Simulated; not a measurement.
**Relaxing ZnCrCl6**

Method: DFT PBE, scalar-relativistic, plane waves, PAW.

The start puts ZnCrCl6 on the sites of a reported ZrTiF6 cell (Fm-3m, No. 225), with Zn in place of Zr, Cr in place of Ti, Cl in place of F, at a guessed volume.

Input of the last, converged step (default PAW datasets):

```yaml
crystal:
  lattice:
    - [0.0, 4.7645682116, 4.7645682116]
    - [4.7645682116, 0.0, 4.7645682116]
    - [4.7645682116, 4.7645682116, 0.0]
  atoms:
    - { symbol: Zn, position: [0.0, 0.0, 0.0] }
    - { symbol: Cr, position: [0.5, 0.5, 0.5], spin: 2.29 }
    - { symbol: Cl, position: [0.2573995342, 0.2573995342, 0.7426004658] }
    - { symbol: Cl, position: [0.7426004658, 0.7426004658, 0.2573995342] }
    - { symbol: Cl, position: [0.7426004658, 0.2573995342, 0.2573995342] }
    - { symbol: Cl, position: [0.2573995342, 0.7426004658, 0.7426004658] }
    - { symbol: Cl, position: [0.2573995342, 0.7426004658, 0.2573995342] }
    - { symbol: Cl, position: [0.7426004658, 0.2573995342, 0.7426004658] }
basis:
  ecutwfc: 420
kpoints:
  mp_grid: { grid: [8, 8, 8] }
hamiltonian:
  xc: pbe
scf:
  occupations: { method: gaussian, width: 0.1 }
output:
  forces: true
  stress: true
  eigenvalues: true
  populations: true
  write_density: true
  write_potential: true
  elf: true
  volumetric_format: npy
magnetization:
  spin_polarized: true
relax:
  adjacent_minimum: "off"
  f_tol: 0.01
  max_steps: 80
  cell: { stress_tol: 0.05 }
```

Launched as:

```bash
dft run input.yaml --threads 1 --pin off --max-ram 2560MiB --backend cpu --events-out ev --progress --plain --runs-dir out
```

It took 2.4 min on 1 thread of Arm Neoverse V2, on a shared host, peak memory 0.77 GiB.

The program printed at the end:

```
--- Stress (GPa, compression-positive) ---
        0.007795       0.000000       0.000000
        0.000000       0.007795       0.000000
        0.000000       0.000000       0.007795
  P = ⅓ Tr σ = 0.0078 GPa (0.078 kbar)
  k-point 0 ↑: bands = ["-71.7416", "-43.0448", "-43.0448", "-43.0448", "-13.2512", "-12.3504", "-12.3504", "-12.3504", "-12.1502", "-12.1502", "-4.9130", "-4.9130", "-4.8163", "-4.6746", "-4.6746", "-4.6746", "-2.4360", "-2.4360", "-2.4360", "-1.8493", "-1.8493", "-1.8493", "-1.6533", "-1.6533", "0.3977", "0.3977", "0.3977", "0.6233", "0.6233", "0.6233", "0.8854", "0.8854", "0.8854", "1.2888", "1.2888", "1.2888", "3.5772", "3.5772", "3.9259", "7.8569", "8.3736", "8.3736", "8.3736", "8.6284"]
  k-point 1 ↑: bands = ["-71.7416", "-43.0448", "-43.0448", "-43.0448", "-13.2237", "-12.3899", "-12.3434", "-12.3434", "-12.1585", "-12.1585", "-4.9111", "-4.9111", "-4.7232", "-4.6733", "-4.6733", "-4.6732", "-2.5200", "-2.4786", "-2.4786", "-1.8226", "-1.8186", "-1.8186", "-1.5610", "-1.5610", "0.2957", "0.2957", "0.3837", "0.4260", "0.6210", "0.6210", "0.9553", "0.9661", "0.9661", "1.2216", "1.2216", "1.2511", "3.4593", "3.4593", "4.1378", "7.9949", "8.3240", "8.6277", "8.6277", "8.7401"]
  k-point 2 ↑: bands = ["-71.7416", "-43.0448", "-43.0448", "-43.0448", "-13.1444", "-12.4977", "-12.3233", "-12.3233", "-12.1817", "-12.1817", "-4.9065", "-4.9065", "-4.6727", "-4.6700", "-4.6700", "-4.4572", "-2.7561", "-2.5598", "-2.5598", "-1.7557", "-1.7362", "-1.7362", "-1.3470", "-1.3470", "-0.0405", "0.0793", "0.0793", "0.5074", "0.6698", "0.6698", "1.0106", "1.0158", "1.0158", "1.0978", "1.0978", "1.1472", "3.2046", "3.2046", "4.6303", "8.1714", "8.3804", "9.0551", "9.2811", "9.2811"]
  k-point 28 ↓: bands = ["-69.3576", "-40.7096", "-40.7096", "-40.7096", "-12.8955", "-12.7192", "-12.4156", "-12.4156", "-12.2512", "-12.2459", "-5.0540", "-4.9189", "-4.6697", "-4.6697", "-4.6634", "-3.8172", "-2.8164", "-2.0337", "-2.0337", "-1.5959", "-1.2774", "-1.2774", "-1.0953", "-0.7978", "-0.2138", "-0.2138", "0.0924", "0.2083", "0.2083", "0.2555", "0.2864", "0.8817", "0.8817", "2.9467", "3.2025", "3.2025", "3.3760", "3.9872", "6.9977", "9.4611", "9.8772", "9.8772", "10.1794", "10.1794"]
--- Relaxed structure (2 steps of the walk, 2 accepted, 1 SCFs on fresh bases) ---
  F+E_penalty+E_count = -13179.59836520 eV   max|allowed force component| = 5.173e-3 eV/Å   (the final SCF, on the basis selected at the relaxed cell)
  cell:  # Å, volume = 216.4429 Å³
    - [0.000000, 4.765456, 4.765456]
    - [4.765456, 0.0, 4.765456]
    - [4.765456, 4.765456, 0.000000]
  atoms:
    - { symbol: Zn, position: [0.000000, 0.000000, 0.000000] }
    - { symbol: Cr, position: [0.5, 0.5, 0.5] }
    - { symbol: Cl, position: [0.257497, 0.257497, 0.742503] }
    - { symbol: Cl, position: [0.742503, 0.742503, 0.257497] }
    - { symbol: Cl, position: [0.742503, 0.257497, 0.257497] }
    - { symbol: Cl, position: [0.257497, 0.742503, 0.742503] }
    - { symbol: Cl, position: [0.257497, 0.742503, 0.257497] }
    - { symbol: Cl, position: [0.742503, 0.257497, 0.742503] }
--- Löwdin populations: 8 sites ---
  site symbol q [e]    m [muB]
     0     Zn     10.5952    -0.0045
     1     Cr     13.0361     2.2310
     2     Cl      7.3385    -0.0355
     3     Cl      7.3385    -0.0355
     4     Cl      7.3385    -0.0355
     5     Cl      7.3385    -0.0355
     6     Cl      7.3385    -0.0355
     7     Cl      7.3385    -0.0355
  spilling = 0.004964 (of n_electrons = 68.000000)
```

Total energies depend on the potentials used, so only differences within one code and one set of settings carry meaning.

The result has space group Fm-3m (No. 225). Zn has 6 Cl at 2.45 Å; around Cr lie 6 Cl at 2.31 Å; Cl is coordinated by 1 Cr at 2.31 Å and 1 Zn at 2.45 Å.

Against the elements it lies at -0.77 eV/atom. Energies over the elements count from the elements' standard structures at the same level (Cl₂ as a molecule), with no empirical corrections.

For metals, differences of a few meV/atom aren't resolved.

A structure relaxed within its symmetry needn't be a true minimum.